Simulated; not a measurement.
The system is MgSe.

```
CELL_PARAMETERS angstrom
4.49026 0.00000 0.00000
-2.24513 3.88868 0.00000
0.00000 0.00000 2.75881
ATOMIC_POSITIONS crystal
Mg 0.00000 0.00000 0.00000
Se 0.66667 0.33333 0.50000
```

The cell was built by a generator and needn't be a form met in nature.

* Program: an electronic-structure code
* Task: relaxation of cell and atoms
* Functional: PBEsol
* Dispersion: D4
* Potentials or basis: built-in PAW
* Cutoff: 420 eV (not typed: the program's choice for these potentials)
* k mesh: 7 × 7 × 10
* Occupations: fermi-dirac, width 0.05 eV
* Spin: no spin polarisation

At the start: volume 24.09 Å³/atom.

**Question.** How do energy, volume and symmetry change on relaxing?

**Answer.** It ends after 13 steps and the volume is 20.75 Å³/atom (-13.8 %); space group P-6m2 (No. 187, to 0.05 Å).

The path:
```tsv
step	energy change (eV)	largest force (eV/Å)	volume (Å³)
1	0.0000	0.0000	48.17
2	-0.2182	0.0000	47.02
3	-0.5465	0.0000	46.57
4	-0.9032	0.0000	45.13
5	-1.1968	0.0000	43.32
6	-1.2884	0.0000	39.87
7	-1.2998	0.0000	41.42
8	-1.3000	0.0000	41.35
9	-1.3000	0.0000	41.35
10	-1.3081	0.0000	41.35
11	-1.3086	0.0000	41.49
12	-1.3086	0.0000	41.51
13	-1.3086	0.0000	41.51
```

Final structure:
```yaml
crystal:
  lattice:
    - [3.73336, 0.00000, 0.00000]
    - [-1.86668, 3.23318, 0.00000]
    - [0.00000, 0.00000, 3.43855]
  atoms:
    - { symbol: Mg, position: [0.00000, 0.00000, 0.00000] }
    - { symbol: Se, position: [0.66667, 0.33333, 0.50000] }
```

Caveat: the plane-wave basis is chosen anew once the cell has moved, so the energies of steps on either side of that aren't comparable; the PAW data sets come from PBE, with cores solved anew for the run's functional, which leaves a small shift of forces and pressure.

Cost: the PBEsol+D4 cell relaxation behind this (2 atoms in its input) took 47 s of wall time on 2 threads of Arm Neoverse N1, with a peak memory of 0.35 GiB. Launch command: `dft run input.yaml --threads 2 --pin off --max-ram 5632MiB --backend cpu --events-out ev --progress --plain --runs-dir out`. The host was shared with other jobs. The program was a development build.
